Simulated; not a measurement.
# Polymorphs of ZrGa2SiTe2

All numbers below come from an electronic-structure code, DFT PBE, scalar-relativistic, plane waves, PAW. All cells share a 420 eV cutoff and Γ-centred k meshes spaced at most about 0.3 Å⁻¹ (about 0.25 or finer for metals, 2π included). No spin polarisation.

Formation energies are uncorrected and refer to the elements' standard structures at the same level.

All energies are static (0 K, no zero-point motion). Larger cells and other orderings weren't all tried, so the list isn't exhaustive. Weakly bound directions are ill-defined at this level, which has no dispersion term (P-3m1 at 24.9 Å³/atom, Cm), and this can change margins and order among such cells. These runs have no spin–orbit coupling, which can matter for Te. Kohn–Sham gaps at this level usually fall short of measured ones. The missing spin–orbit coupling can work the other way here. The reference form of Te is held partly by dispersion forces, which this level lacks.

Invented guesses were relaxed alike, and ends that match in structure were merged. ΔE counts from the first row. Coordination counts Si or Te atoms around Ga and Zr (for each partner element, those within 1.25 times its shortest distance or 1.15 times the sum of covalent radii, where it is the nearest in units of that sum or under 1.3; a plus sign parts groups by distance over the sum of covalent radii; the shortest distance is added where it exceeds 1.18 times the sum of covalent radii; a slash parts the counts of unlike sites).

```tsv
#	reached from	type and space group	atoms	Å³/atom	coordination	ΔE (meV/atom)	gap on mesh (eV)
1	random cell	P-3m1 (No. 164)	6	26.6	Zr 6, Ga 4	0	0.00
2	LiTbCu2P2 type (P-3m1)	P-3m1 (No. 164)	6	24.9	Zr 6, Ga 3	30	0.00
3	Pr2FeSi2Ru type (P-4m2)	P-4m2 (No. 115)	6	24.3	Zr 8, Ga 5 from 3.3 Å	109	0.00
4	LaCeSn2Ru2 type (Cm)	Cm (No. 8)	6	31.0	Zr 5, Ga 3/4+1	126	0.08
5	Ho2ZnCuSi2 type (Pmm2)	Pmm2 (No. 25)	6	24.1	Zr 6, Ga 2/5	144	0.00
```

The lowest: Space group P-3m1 (No. 164), trigonal, a = 4.010 Å, c = 11.469 Å. Around Zr lie 6 Te at 2.92 Å; Ga is surrounded by 3 Si at 2.57 Å, 1 Te at 2.85 Å and 3 Ga at 3.20 Å; around Si lie 6 Ga at 2.57 Å; Te is surrounded by 1 Ga at 2.85 Å and 3 Zr at 2.92 Å. Its energy over the elements is −0.34 eV/atom. A negative formation energy is needed for stability but isn't enough: competing phases decide. An observed structure of this formula, if there is one, may be missing.

```cif
data_structure
_symmetry_space_group_name_H-M 'P-3m1'
_symmetry_Int_Tables_number 164
_cell_length_a 4.0100
_cell_length_b 4.0100
_cell_length_c 11.4687
_cell_angle_alpha 90.000
_cell_angle_beta 90.000
_cell_angle_gamma 120.000
_cell_volume 159.71
loop_
_atom_site_label
_atom_site_type_symbol
_atom_site_symmetry_multiplicity
_atom_site_Wyckoff_symbol
_atom_site_fract_x
_atom_site_fract_y
_atom_site_fract_z
_atom_site_occupancy
Zr1 Zr 1 a 0.00000 0.00000 0.00000 1
Ga1 Ga 2 d 0.66667 0.33333 0.59637 1
Si1 Si 1 b 0.00000 0.00000 0.50000 1
Te1 Te 2 d 0.66667 0.33333 0.84520 1
```

The second: Space group P-3m1 (No. 164), trigonal, a = 3.944 Å, c = 11.093 Å. Zr is surrounded by 6 Te at 2.93 Å; Ga has 3 Si at 2.56 Å; around Si lie 6 Ga at 2.56 Å; around Te lie 3 Zr at 2.93 Å. Counting Si or Te atoms around Ga and Zr, the first has Zr 6, Ga 4 and the second has Zr 6, Ga 3. Cells relaxed within their symmetry can be saddle points. Some types were kept out of the candidates beforehand, so the set may lack a known form.
